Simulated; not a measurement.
# GaSiB, a cell with some sites substituted

```xyz
6
Lattice="2.9654 -0.0138 -0.0149 -0.0138 2.9566 -0.0093 -0.0375 -0.0235 7.3902" Properties=species:S:1:pos:R:3 pbc="T T T"
Si    2.0245    2.1841    5.5724
Si    0.4560    0.6549    2.0301
Ga    0.9259    0.7892    6.7910
Ga    2.0714    2.2129    0.5859
B     2.1283    2.1461    3.0107
B     0.6476    0.9087    4.3716
```

Level: PBE, no spin polarisation; 420 eV; 6×6×3 (shifted by 0.5, 0, 0.5 steps) mesh; methfessel-paxton occupations (width 0.0263 eV); the program, fixed geometry.

(1) Which element gives electrons and which takes them?

(2) What is the formation energy?

(3) Describe some of the short contacts.

(4) Is there a gap?

Origin: a cell with some sites substituted, so it need not be a known compound. Caveats: the k mesh is coarse if the cell is a metal; atoms or cell far from equilibrium.

Results:

(1) Bader charges in e: Ga -0.04 to +0.15, Si +0.36 to +0.42, B -0.51 to -0.38. In the mean Si gives up most and B takes most.

(2) 1.56 eV an atom against the elements' usual phases (free molecules for gases, crystals otherwise, with no correction for O₂ or N₂), so at this geometry it isn't bound against them. Relaxing would lower it.

(3) Ga–Ga at 2.14 Å: least valence density 0.61 e/Å³ and ELF 0.41 there. B–B at 2.36 Å: least valence density 0.31 e/Å³ and ELF 0.59 there. Si–Ga at 2.15 Å is left out, since its least density falls inside a PAW sphere. Si–B at 2.18 Å is left out, since its least density falls inside a PAW sphere. These are pseudo-fields; inside the PAW spheres they differ from the all-electron ones.

(4) It is a metal, with about 2.1 states/eV a cell as the mean within 0.25 eV of the Fermi level, mostly B p (32 %), Si p (21 %) and Ga p (17 %).

The run behind this (6 atoms in its input) took 38 s (wall time) on 2 threads (processor not recorded). The program was a development build.
